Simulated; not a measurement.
The structure comes from a relaxation in the same program, started in the CdI2 type, and has space group P-3m1. Whether it is a known phase or the ground state wasn't checked.

An input for SnCl2: DFT, PBE, all-electron LAPW, scalar-relativistic.

```yaml
crystal:
  lattice:
    - [4.3000667228, 0.0, 0.0]
    - [-2.1500333614, 3.7239670199, 0.0]
    - [0.0, 0.0, 6.6676894426]
  atoms:
    - { symbol: Sn, position: [0.0, 0.0, 0.0] }
    - { symbol: Cl, position: [0.3333333333, 0.6666666667, 0.2228163983] }
    - { symbol: Cl, position: [0.6666666667, 0.3333333333, 0.7771836017] }
kpoints:
  mp_grid: { grid: [12, 12, 7] }
  band_path:
    path:
      - [0.0, 0.0, 0.0]
      - [0.5, 0.0, 0.0]
      - [0.3333333333, 0.3333333333, 0.0]
      - [0.0, 0.0, 0.0]
      - [0.0, 0.0, 0.5]
      - [0.5, 0.0, 0.5]
      - [0.3333333333, 0.3333333333, 0.5]
      - [0.0, 0.0, 0.5]
      - [0.5, 0.0, 0.5]
    npoints: 8
scf:
  occupations: { method: fermi_dirac, width: 0.05 }
hamiltonian:
  xc: pbe
  pseudopotentials: { kind: all_electron, lapw: { basis_error: 0.001 } }
output:
  forces: true
  stress: true
  eigenvalues: true
  populations: true
  dos: { projected: true, de: 0.2, e_range: [-14, 8] }
```

Set-up and iterations as logged by the program (the results part is left out, to be predicted):

```
Sn: projections on atomic orbitals take those of the free atom 1s2 2s2 2p6 3s2 3p6 3d10 4s2 4p6 4d10 5s2 5p2, of charge +0.00 (hamiltonian.pseudopotentials.projection_atoms)
Cl: projections on atomic orbitals take those of the free atom 1s2 2s2 2p6 3s2 3p5, of charge +0.00 (hamiltonian.pseudopotentials.projection_atoms)
LAPW: plane waves up to 7.070 Å⁻¹, error target 1.0e-3 eV per atom; small_component_spin mean_spin; Cl in spheres of 1.318 Å, 15 of its electrons in bands, Dirac shells []; Sn in spheres of 1.575 Å, 22 of its electrons in bands, Dirac shells []
Engine: dft
Pseudopotentials: kind: all_electron
Pseudopotential: Sn, LAPW, valence charge 22, Koelling and Harmon's equation, gaussian nucleus
Pseudopotential: Cl, LAPW, valence charge 15, Koelling and Harmon's equation, gaussian nucleus
Functional definition: PBE
  parameter kappa = 0.804
  parameter beta = 0.06672455060314922
  exchange = pbe_x(kappa = kappa, mu = beta*pi^2/3)
  correlation = pbe_c(beta = beta)
Crystal: 3 atoms, lattice volume = 106.772 Å³
Basis set: ecut = 190.41717578235642 eV, 627 PW (Γ), exchange–correlation at level 2
Bands: 32, of which v1, the nominal top of the filled ones, is band 26 counted from 1 (25 counted from 0)
Symmetry: 12 space group operations
Space group: P-3m1 (ITA 164), of the structure as read, at distance tolerance 4.7e-5 Å
k-points: 112 of 1008
Non-local potential: Sn, projectors of the file, none
Non-local potential: Cl, projectors of the file, none
Initial density: superposition of atomic densities (chi_scale 0.1, normalization cell, long waves kept (reshape's long-wave potential 0.42 eV rms))
Initial wavefunctions: plane waves of lowest kinetic energy (no species holds an atomic orbital)
Functional: x = pbe(κ = 0.804, μ = 0.2195149727645171), c = pbe(β = 0.06672455060314922)
iter 1 solved again at ethr=2.89e-3 eV; its pass at ethr=1.00e-1 eV (dr2=1.51e0 eV) is discarded
SCF iter   1: F=—  HF=-193209.049934 eV  |F-HF|=—  |Δ(HF+E_count)|=         —  Δρ=2.37e-2  dr2=1.50e0  ethr=2.89e-3  ⟨swp⟩=2.0  Hψ=23584  notcnv=0
iter 2 solved again at ethr=2.26e-4 eV; its pass at ethr=2.89e-3 eV (dr2=1.17e-1 eV) is discarded
SCF iter   2: F=—  HF=-193208.444675 eV  |F-HF|=—  |Δ(HF+E_count)|=   6.05e-1  Δρ=7.51e-3  dr2=1.17e-1  ethr=2.26e-4  ⟨swp⟩=2.0  Hψ=19026  notcnv=0
SCF iter   3: F=—  HF=-193208.443940 eV  |F-HF|=—  |Δ(HF+E_count)|=         —  Δρ=4.79e-3  dr2=5.33e-2  ethr=2.25e-4  ⟨swp⟩=2.0  Hψ=11036  notcnv=0
the basis was enlarged: its passes take 117.1 KiB over the memory plan, 1 of 1 planned eigensolver slots
SCF iter   4: F=—  HF=-193208.452393 eV  |F-HF|=—  |Δ(HF+E_count)|=   8.45e-3  Δρ=7.01e-4  dr2=7.64e-4  ethr=1.03e-4  ⟨swp⟩=2.0  Hψ=10877  notcnv=0
SCF iter   5: F=—  HF=-193208.452809 eV  |F-HF|=—  |Δ(HF+E_count)|=   4.16e-4  Δρ=1.73e-4  dr2=3.60e-5  ethr=1.47e-6  ⟨swp⟩=3.0  Hψ=11078  notcnv=0
SCF iter   6: F=—  HF=-193208.452762 eV  |F-HF|=—  |Δ(HF+E_count)|=   4.67e-5  Δρ=7.79e-5  dr2=1.20e-5  ethr=6.93e-8  ⟨swp⟩=3.0  Hψ=11184  notcnv=0
SCF iter   7: F=—  HF=-193208.452789 eV  |F-HF|=—  |Δ(HF+E_count)|=   2.66e-5  Δρ=2.11e-5  dr2=1.17e-6  ethr=2.32e-8  ⟨swp⟩=3.0  Hψ=11311  notcnv=0
SCF iter   8: F=-193208.452791 eV  HF=-193208.452790 eV  |F-HF|=5.64e-8  |Δ(HF+E_count)|=   1.53e-6  Δρ=6.49e-6  dr2=9.76e-8  ethr=2.25e-9  ⟨swp⟩=3.0  Hψ=11304  notcnv=0
```

Q: What pressure will this run report?

A: -0.01 GPa (positive in compression).

Q: Is there a band gap?

A: 2.27 eV, indirect from H (0.333, 0.333, 0.5) to A (0, 0, 0.5).

Time and hardware: the run behind this (3 atoms in its input) took 60 s of wall time on one thread (processor not recorded). The program was a development build.
